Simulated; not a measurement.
**TiTe, rocksalt type: one geometry, two states**

An SCF can end in more than one state. Here TiTe, rocksalt type, a borrowed structure type, volume estimated, is run from each state found earlier: which lies lowest, and what else changes?

Computed, not measured: unnamed code, DFT, r2SCAN, plane waves, PAW.

## Step 1: The system as given

It takes space group Fm-3m (No. 225, cubic). Conventional cell: a = 5.849 Å, b = 5.849 Å, c = 5.849 Å, α = 90.00°, β = 90.00°, γ = 90.00°. Around Ti (site symmetry m-3m) lie 6 Te at 2.92 Å. Te (site symmetry m-3m) has 6 Ti at 2.92 Å as nearest neighbours.

In its conventional cell, by symmetry (the run takes the cell typed in the input):

```cif
data_structure
_symmetry_space_group_name_H-M 'Fm-3m'
_symmetry_Int_Tables_number 225
_cell_length_a 5.8494
_cell_length_b 5.8494
_cell_length_c 5.8494
_cell_angle_alpha 90.000
_cell_angle_beta 90.000
_cell_angle_gamma 90.000
_cell_volume 200.14
loop_
_atom_site_label
_atom_site_type_symbol
_atom_site_symmetry_multiplicity
_atom_site_Wyckoff_symbol
_atom_site_fract_x
_atom_site_fract_y
_atom_site_fract_z
_atom_site_occupancy
Ti1 Ti 4 a 0.00000 0.00000 0.00000 1
Te1 Te 4 b 0.00000 0.50000 0.00000 1
```

The states: A, Ti1 up, Ti2 up (collinear spin); B, Ti1 up, Ti2 down (collinear spin). Each run reads its own saved solution as saved_state.

## Step 2: Run from state A

Input file input.yaml:

```yaml
crystal:
  lattice:
    - [2.92468688, 2.92468688, 0.0]
    - [-2.92468688, 2.92468688, 0.0]
    - [0.0, 0.0, 5.84937377]
  atoms:
    - { symbol: Ti, position: [0.0, 0.0, 0.0], spin: 1.0 }
    - { symbol: Ti, position: [0.5, 0.5, 0.5], spin: 1.0 }
    - { symbol: Te, position: [0.0, 0.0, 0.5] }
    - { symbol: Te, position: [0.5, 0.5, 0.0] }
  symmetry: { detect: false, time_reversal: true }
kpoints:
  mp_grid: { grid: [6, 6, 4], shift: [0, 0, 0] }
magnetization:
  spin_polarized: true
scf:
  occupations: { method: fermi_dirac }
  lower_state_search: "off"
  max_iter: 200
hamiltonian:
  pseudopotentials: { kind: paw }
  xc: r2scan
basis:
  ecutwfc: 500
  fft_grid_basis: typed
output:
  forces: true
  stress: true
  eigenvalues: true
  bader: true
  populations: true
  elf: true
  write_potential: true
  volumetric_format: npy
  dos:
    e_range: [-12, 8]
    de: 0.05
    projected: { site_lists: { Te: [Te], Ti: [Ti] } }
checkpoint:
  read: saved_state
```

The log of the run:

```text
Warning: RAYON_NUM_THREADS=1 ignored (pool sized by the plan → 1); use --threads N
Engine: dft, aarch64-unknown-linux-gnu
Pseudopotentials: kind: paw
Pseudopotential: Ti, paw, valence charge 12, recommended cutoff 500 eV (meta_gga), Ti.paw
Pseudopotential: Te, paw, valence charge 16, recommended cutoff 500 eV (meta_gga), Te.paw
Functional definition: r2SCAN
  parameter k0 = 0.174
  parameter k1 = 0.065
  parameter a1 = 4.9479
  exchange = r2scan_x(k0 = k0, k1 = k1, a1 = a1)
  correlation = r2scan_c
scf.n_extra_bands: the run solves 41 bands and not the automatic 35, as the state that it takes up was solved on those
Crystal: 4 atoms, lattice volume = 100.069 Å³
Basis set: ecut = 500 eV, 2509 PW (Γ), exchange–correlation on 128×128×180 points (64 copies of the dense FFT grid, shifted against one another)
Bands: 41, of which v1, the nominal top of the filled ones, is band 28 counted from 1 (27 counted from 0)
Symmetry: 1 space group operations
k-points: 76 of 144 (time reversal used)
Non-local potential: Ti, projectors of the file, l = 0: 3, l = 1: 2, l = 2: 3, l = 3: 1
Non-local potential: Te, projectors of the file, l = 0: 2, l = 1: 2, l = 2: 2, l = 3: 2
PAW form: soft (Blöchl's): semilocal exchange-correlation on the pseudo side does not see the compensation charge
PAW frozen core: Ti, regenerated for the run's functional (the file was generated under x = pbe(κ = 0.804, μ = 0.2195149727645171), c = pbe(β = 0.06672455060314922))
PAW frozen core: Te, regenerated for the run's functional (the file was generated under x = pbe(κ = 0.804, μ = 0.2195149727645171), c = pbe(β = 0.06672455060314922))
PAW one-centre angular grid: Ti, 590 points (default); XC on 160 Gauss nodes
PAW one-centre angular grid: Te, 590 points (default); XC on 160 Gauss nodes
Initial density: read from a saved state, or passed on in memory by an earlier SCF of this step, an earlier step, the calling program or the single point that the run made first
Starting moments: Σ|m| = 2 μB on 2 of 4 sites; this step starts from the density that it was given
Initial wavefunctions: pseudopotential atomic-orbital guess
Functional: x = r2scan, c = r2scan; τ floored in thin density (d = 2e-4 eV/Å³)
iter 1 solved again at ethr=4.61e-6 eV; its pass at ethr=3.10e-3 eV (dr2=2.58e-3 eV) is discarded
SCF iter   1: F=-19000.737607 eV  HF=-19000.458474 eV  |F-HF|=2.79e-1  |Δ(HF+E_count)|=         —  Δρ=4.82e-3 (↑4.82e-3 ↓8.76e-4)  dr2=2.45e-3  dr2_τ=2.25e-3  dr2_m=6.33e-3  M=3.829 μB ∫|m|=3.954 μB  β_m=0.30  ethr=4.61e-6  ⟨swp⟩=2.0  Hψ=39922  notcnv=0
preconditioner: auto → Kerker (q_TF=auto, 2.477 Å⁻¹)  [metal: Δε(μ)=0.039 eV  Ē_g=8.333 eV  σ=0.100 eV  W_gap=0.10  n_scr=28 (ndim 8)  ℏωp=16.6 eV  f_vac=0.000  D(μ)=1.99/eV (n_scr^D=14)]
spin=Collinear: Kerker preconditioning applied to the charge; magnetization (m = ρ↑ − ρ↓) channel mixes plain (no charge-response kernel on spin).
SCF iter   2: F=-19000.757973 eV  HF=-19000.680639 eV  |F-HF|=7.73e-2  |Δ(HF+E_count)|=   2.22e-1  Δρ=3.52e-3 (↑3.52e-3 ↓5.63e-4)  dr2=1.29e-3  dr2_τ=1.26e-3  dr2_m=3.31e-3  M=3.837 μB ∫|m|=3.953 μB  β_m=1.00  ethr=4.38e-6  ⟨swp⟩=2.3  Hψ=13137  notcnv=0  κ⁻¹=1.0e0(r=1)
SCF iter   3: F=-19000.765006 eV  HF=-19000.763054 eV  |F-HF|=1.95e-3  |Δ(HF+E_count)|=   8.24e-2  Δρ=5.91e-4 (↑5.91e-4 ↓2.83e-4)  dr2=1.10e-4  dr2_τ=3.52e-5  dr2_m=4.99e-5  M=3.835 μB ∫|m|=3.948 μB  β_m=1.00  ethr=2.30e-6  ⟨swp⟩=2.5  Hψ=13229  notcnv=0  κ⁻¹=6.6e-2(r=2)
SCF iter   4: F=-19000.765202 eV  HF=-19000.764515 eV  |F-HF|=6.87e-4  |Δ(HF+E_count)|=   1.46e-3  Δρ=3.53e-4 (↑3.53e-4 ↓2.31e-4)  dr2=6.34e-5  dr2_τ=1.23e-5  dr2_m=8.09e-6  M=3.833 μB ∫|m|=3.946 μB  β_m=1.00  ethr=1.97e-7  ⟨swp⟩=2.0  Hψ=10474  notcnv=0  κ⁻¹=7.5e-3(r=3)
SCF iter   5: F=-19000.765278 eV  HF=-19000.765164 eV  |F-HF|=1.14e-4  |Δ(HF+E_count)|=   6.49e-4  Δρ=1.72e-4 (↑1.72e-4 ↓6.55e-5)  dr2=1.59e-5  dr2_τ=5.36e-7  dr2_m=4.04e-6  M=3.832 μB ∫|m|=3.945 μB  β_m=1.20  ethr=1.13e-7  ⟨swp⟩=2.0  Hψ=10761  notcnv=0
Mixer restart at iter 5: flushing history
spin-set hold released at iteration 5 (site moments contracting): the magnetisation degrees of freedom join the quasi-Newton model from the next iteration; the mixer history was flushed
SCF iter   6: F=-19000.765304 eV  HF=-19000.765222 eV  |F-HF|=8.15e-5  |Δ(HF+E_count)|=   5.78e-5  Δρ=1.53e-4 (↑1.53e-4 ↓8.53e-5)  dr2=1.66e-5  dr2_τ=2.98e-7  dr2_m=1.25e-6  M=3.832 μB ∫|m|=3.944 μB  β_m=1.20  ethr=2.84e-8  ⟨swp⟩=2.1  Hψ=10270  notcnv=0  κ⁻¹=1.0e0(r=1)
SCF iter   7: F=-19000.765322 eV  HF=-19000.765268 eV  |F-HF|=5.38e-5  |Δ(HF+E_count)|=   4.60e-5  Δρ=1.39e-4 (↑1.39e-4 ↓9.10e-5)  dr2=1.50e-5  dr2_τ=1.85e-7  dr2_m=6.12e-7  M=3.832 μB ∫|m|=3.944 μB  β_m=1.20  ethr=2.84e-8  ⟨swp⟩=2.0  Hψ=8667  notcnv=0  κ⁻¹=1.3e-1(r=2)
SCF iter   8: F=-19000.765356 eV  HF=-19000.765343 eV  |F-HF|=1.36e-5  |Δ(HF+E_count)|=   7.47e-5  Δρ=1.03e-4 (↑1.03e-4 ↓7.48e-5)  dr2=8.50e-6  dr2_τ=7.66e-8  dr2_m=2.64e-7  M=3.831 μB ∫|m|=3.943 μB  β_m=1.20  ethr=2.68e-8  ⟨swp⟩=2.0  Hψ=10651  notcnv=0  κ⁻¹=2.5e-2(r=3)
SCF iter   9: F=-19000.765367 eV  HF=-19000.765359 eV  |F-HF|=7.75e-6  |Δ(HF+E_count)|=   1.64e-5  Δρ=8.72e-5 (↑8.72e-5 ↓5.32e-5)  dr2=5.81e-6  dr2_τ=5.21e-8  dr2_m=2.86e-7  M=3.831 μB ∫|m|=3.943 μB  β_m=1.20  ethr=1.52e-8  ⟨swp⟩=2.0  Hψ=7969  notcnv=0  κ⁻¹=1.5e-2(r=4)
SCF iter  10: F=-19000.765376 eV  HF=-19000.765369 eV  |F-HF|=7.00e-6  |Δ(HF+E_count)|=   9.82e-6  Δρ=7.01e-5 (↑7.01e-5 ↓4.30e-5)  dr2=4.04e-6  dr2_τ=3.95e-8  dr2_m=2.20e-7  M=3.831 μB ∫|m|=3.943 μB  β_m=1.20  ethr=1.04e-8  ⟨swp⟩=2.0  Hψ=10284  notcnv=0  κ⁻¹=1.2e-2(r=5)
SCF iter  11: F=-19000.765391 eV  HF=-19000.765381 eV  |F-HF|=1.06e-5  |Δ(HF+E_count)|=   1.16e-5  Δρ=4.17e-5 (↑4.17e-5 ↓2.75e-5)  dr2=1.99e-6  dr2_τ=3.54e-8  dr2_m=7.80e-8  M=3.831 μB ∫|m|=3.943 μB  β_m=1.20  ethr=7.22e-9  ⟨swp⟩=2.1  Hψ=10805  notcnv=0  κ⁻¹=8.0e-3(r=6)
SCF iter  12: F=-19000.765396 eV  HF=-19000.765388 eV  |F-HF|=7.85e-6  |Δ(HF+E_count)|=   7.92e-6  Δρ=2.88e-5 (↑2.88e-5 ↓2.08e-5)  dr2=1.22e-6  dr2_τ=2.91e-8  dr2_m=3.19e-8  M=3.831 μB ∫|m|=3.943 μB  β_m=1.20  ethr=3.55e-9  ⟨swp⟩=2.0  Hψ=10745  notcnv=0  κ⁻¹=7.9e-3(r=7)
SCF iter  13: F=-19000.765401 eV  HF=-19000.765400 eV  |F-HF|=1.87e-7  |Δ(HF+E_count)|=   1.20e-5  Δρ=1.11e-5 (↑1.11e-5 ↓1.03e-5)  dr2=2.38e-7  dr2_τ=5.00e-9  dr2_m=5.24e-9  M=3.831 μB ∫|m|=3.942 μB  β_m=1.20  ethr=2.17e-9  ⟨swp⟩=2.4  Hψ=11074  notcnv=0  κ⁻¹=2.3e-3(r=8)
SCF iter  14: F=-19000.765401 eV  HF=-19000.765401 eV  |F-HF|=2.16e-7  |Δ(HF+E_count)|=   6.12e-8  Δρ=6.39e-6 (↑6.39e-6 ↓5.89e-6)  dr2=6.99e-8  dr2_τ=1.35e-9  dr2_m=7.91e-10  M=3.831 μB ∫|m|=3.942 μB  β_m=1.20  ethr=1.79e-10  ⟨swp⟩=6.4  Hψ=34243  notcnv=0  κ⁻¹=1.8e-3(r=8)
SCF iter  15: F=-19000.765401 eV  HF=-19000.765401 eV  |F-HF|=4.07e-8  |Δ(HF+E_count)|=   1.99e-7  Δρ=2.86e-6 (↑2.75e-6 ↓2.86e-6)  dr2=1.92e-8  dr2_τ=2.78e-10  dr2_m=2.03e-10  M=3.831 μB ∫|m|=3.942 μB  ethr=1.25e-10  ⟨swp⟩=8.0  Hψ=31064  notcnv=0
SCF 1 converged in 15 iterations: F = -19000.765401 eV  dr2 = 1.92e-8
this state was not tested for a lower state beside it, because the mixer in use, unlike msr1, does not test its closes by its own steps (another_mixer; see scf.mixing.algorithm and scf.lower_state_search)
SCF converged after 15 iterations
Magnetization: 3.8306 μB (29.9153 up, 26.0847 down)
Absolute magnetization: 3.9435 μB (∫|ρ↑−ρ↓|, with the PAW one-centre terms)
Spin contamination: 0.0355 ħ² per cell (⟨S²⟩ above its minimum at these occupations)
Per-site moments (μB) at R_I (Å): [(1.618073503916209, 1.206433338), (1.6180749272823838, 1.206433338), (-0.020455887465062106, 1.206433338), (-0.020455860698970107, 1.206433338)]
Free energy (F): -19000.765401 eV
Harris-Foulkes:  -19000.765401 eV  (|F-HF|=4.07e-8)
Internal energy: -19000.696213 eV  (E = F + TS)
E sigma→0 (E₀):  -19000.730807 eV
Entropy (-TS):   -0.069188 eV (-17.297 meV/atom)
Fermi energy:    11.559535 eV
--- Per-component energies (eV) ---
  E_band       = -871.596783
  E_kinetic    = 908.003230
  E_local      = -4145.251865  (includes V_loc(G=0)·N_el)
  E_nonlocal   = -592.962183
  E_hartree    = 2284.854576
  E_xc         = -416.475290
  E_vxc        = -488.128923  (∫ρ·V_xc dr)
  E_paw        = -11494.095747  (= ΣΔE_a)
  E_vpaw       = -1154.454468  (= ΣTr[D̂ρ^β])
  E_aug_tail   = 0.000126  (compensation charges beyond the density's cutoff)
  E_vtau       = 31.488203  (kinetic-family band-sum trace: ∫τ·v_τ [+ j·A + Jᵃ·Aᵃ] dr)
  E_ewald      = -5544.831856
  E_core_change = 0.062797  (= ΣΔE_core)
  E_smearing   = -0.069188  (= −TS)
  E_closure    = -0.000000  (closes the sum)
  Σ components = -19000.765401   (vs F -19000.765401, Δ=0.00e0)
--- Forces (eV/Å), atoms counted from 1 ---
  atom   1  Ti     0.00000001     0.00000000    -0.00000002
  atom   2  Ti     0.00000002     0.00000000    -0.00000002
  atom   3  Te     0.00000001     0.00000001     0.00000001
  atom   4  Te     0.00000001     0.00000001     0.00000001
  max |Σ_I F_I| component: 5.63e-8 eV/Å
--- Stress (GPa, compression-positive) ---
        0.211269      -0.086912       0.089136
       -0.086883       0.211302      -0.089127
        0.089248      -0.089280       0.158759
  P = ⅓ Tr σ = 0.1938 GPa (1.938 kbar)
--- Band table (eV; the first three rows and the last of 152) ---
  k-point 0 ↑: bands = ["-48.5930", "-48.5916", "-26.7326", "-26.7323", "-26.7320", "-26.7308", "-26.7100", "-26.7089", "-26.7033", "-26.7029", "-26.7014", "-26.6987", "-23.9427", "-23.9313", "-23.9125", "-23.9076", "-23.9001", "-23.8995", "-2.0615", "-0.6368", "5.8883", "8.2771", "8.2897", "9.5197", "10.0796", "10.0919", "10.0921", "10.1681", "10.1691", "11.1808", "11.2266", "11.5870", "11.5886", "12.1653", "12.1657", "12.4332", "13.5241", "14.4262", "17.3673", "18.9371", "19.6617"]
  k-point 1 ↑: bands = ["-48.5928", "-48.5918", "-26.7343", "-26.7341", "-26.7324", "-26.7310", "-26.7097", "-26.7089", "-26.7032", "-26.7024", "-26.7018", "-26.6993", "-23.9396", "-23.9319", "-23.9092", "-23.9063", "-23.9011", "-23.8997", "-1.8648", "-0.8525", "6.0844", "8.3622", "8.3991", "8.5316", "9.2803", "9.4085", "9.6510", "10.2951", "10.9185", "11.2478", "11.7069", "11.7190", "12.1208", "12.2460", "12.3668", "13.2666", "13.4082", "15.8455", "17.4321", "18.2003", "18.8134"]
  k-point 2 ↑: bands = ["-48.5923", "-48.5923", "-26.7363", "-26.7363", "-26.7317", "-26.7317", "-26.7092", "-26.7092", "-26.7027", "-26.7027", "-26.7009", "-26.7009", "-23.9347", "-23.9347", "-23.9036", "-23.9036", "-23.9028", "-23.9028", "-1.3695", "-1.3695", "6.9266", "6.9266", "8.6729", "8.6729", "8.7619", "8.7619", "9.9756", "9.9756", "11.2548", "11.2548", "11.9873", "11.9873", "12.2019", "12.2019", "12.9259", "12.9259", "15.6529", "15.6529", "17.6666", "17.6666", "18.8884"]
  k-point 75 ↓: bands = ["-46.8212", "-46.8212", "-26.7333", "-26.7333", "-26.7327", "-26.7327", "-26.7128", "-26.7128", "-26.7041", "-26.7041", "-26.7025", "-26.7025", "-22.3350", "-22.3350", "-21.9520", "-21.9520", "-21.9498", "-21.9498", "-0.5591", "-0.5591", "6.8346", "6.8346", "6.8408", "6.8408", "7.4326", "7.4326", "13.0467", "13.0467", "13.1783", "13.1783", "13.5847", "13.5847", "13.8708", "13.8708", "14.3861", "14.3861", "17.7865", "17.7865", "18.4003", "18.4003", "19.0117"]
--- Löwdin populations: 4 sites ---
  site symbol       q [e]    m [muB]
     0     Ti     11.3647     1.9519
     1     Ti     11.3647     1.9520
     2     Te     16.5310    -0.0703
     3     Te     16.5310    -0.0703
  spilling = 0.003724 (of n_electrons = 56.000000)
--- Bader charges: 4 sites ---
  site symbol  charge [e]  shift [e]    m [muB]
     0     Ti      1.2567     0.0027     1.7313
     1     Ti      1.2567     0.0027     1.7314
     2     Te     -1.2567     0.0027     0.1839
     3     Te     -1.2567     0.0027     0.1839
  estimated error of the sums over rays = 5.7e-4 e
```

It took 5.5 min on 1 thread of an Arm CPU, shared host; peak memory 0.89 GiB.

## Step 3: What state A looks like

Counts of states in windows (eV from the Fermi level; tetrahedra), total and projected:

| from | to | total | up | down | Te p | Ti s | Ti d |
| --- | --- | --- | --- | --- | --- | --- | --- |
| -7.0 | -6.0 | 0.17 | 0.16 | 0.01 | 0.11 | 0.04 | 0.02 |
| -6.0 | -5.0 | 3.06 | 1.54 | 1.52 | 2.31 | 0.40 | 0.26 |
| -5.0 | -4.0 | 2.13 | 1.21 | 0.92 | 1.67 | 0.09 | 0.29 |
| -4.0 | -3.0 | 5.32 | 2.63 | 2.69 | 4.03 | 0.07 | 1.12 |
| -3.0 | -2.0 | 1.27 | 0.45 | 0.83 | 0.97 | 0.00 | 0.28 |
| -2.0 | -1.0 | 0.66 | 0.62 | 0.04 | 0.09 | 0.01 | 0.54 |
| -1.0 | 0.0 | 3.42 | 3.40 | 0.02 | 0.23 | 0.06 | 3.07 |
| 0.0 | 1.0 | 3.48 | 2.70 | 0.78 | 0.13 | 0.11 | 3.06 |
| 1.0 | 2.0 | 5.31 | 2.17 | 3.15 | 0.35 | 0.29 | 4.22 |
| 2.0 | 3.0 | 5.80 | 1.26 | 4.54 | 0.50 | 0.29 | 4.51 |
| 3.0 | 4.0 | 2.72 | 1.03 | 1.69 | 0.35 | 0.31 | 1.29 |

By element, from the tables in the log (a charge is positive for electrons lost): Löwdin charges also hold the electrons that the projection spills.

| element | atoms | Bader charge (e) | Bader volume (Å³) | Löwdin charge (e) | Bader moment, size (μB) |
| --- | --- | --- | --- | --- | --- |
| Ti | 2 | +1.26 | 13.7 | +0.64 | 1.73 |
| Te | 2 | -1.26 | 36.3 | -0.53 | 0.18 |

The Löwdin projection spills 0.4 % of the electrons and depends on the orbitals chosen; where it disagrees with Bader's partition, neither is an observable.

The main site moments: Ti1 up, Ti2 up.

[end of part 1 of 2]
